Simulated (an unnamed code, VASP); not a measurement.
# Cr: VASP beside the unnamed code

```xyz
1
Lattice="-1.4242 1.4242 1.4242 1.4242 -1.4242 1.4242 1.4242 1.4242 -1.4242" Properties=species:S:1:pos:R:3 pbc="T T T"
Cr    0.0000    0.0000    0.0000
```

Alike in both runs: functional PBE; k mesh 21 × 21 × 21; occupations fermi-dirac, width 0.08 eV; no spin polarisation.

The unnamed code relaxed the structure, and its values are those at the end. VASP's run is a single point on that final structure, the one shown.

```csv
,VASP,unnamed code
version,VASP 6.6.1,unnamed code
potentials or method,"VASP PAW PBE potentials, release 64 (Cr_pv)","PAW with the unnamed code's default frozen-core files, scalar-relativistic"
plane-wave cutoff (eV),520,420
valence electrons in the cell,12,14
```

```tsv
	VASP	unnamed code	unnamed code less VASP
pressure (GPa)	-0.5	0.0	+0.51
```

With one functional, cell and mesh, what is left measures potentials, basis and numerics. The two sets of potentials don't hold the same shells in valence.

Caveats: the run has no spin polarisation. Spin polarisation is off, so any magnetic state and its effect on volume and gap are missing.

Time and hardware:

|  | VASP | unnamed code |
| --- | --- | --- |
| wall time | not given | 8 s |
| run on | 1 core | 1 thread |
| processor | AMD EPYC 9R45 (Zen 5) | Arm Neoverse V2 |
| launch command | `mpirun -np 1 vasp_std > vasp.out` | `dft run input.yaml --threads 1 --pin off --max-ram 2048MiB --backend cpu --events-out ev --progress --plain --runs-dir out` |

Each time is that of a single run on a host shared with other jobs, which can slow it. The unnamed code's time covers its whole relaxation, of 4 steps. The unnamed code was a development build. These times show the scale of the cost.
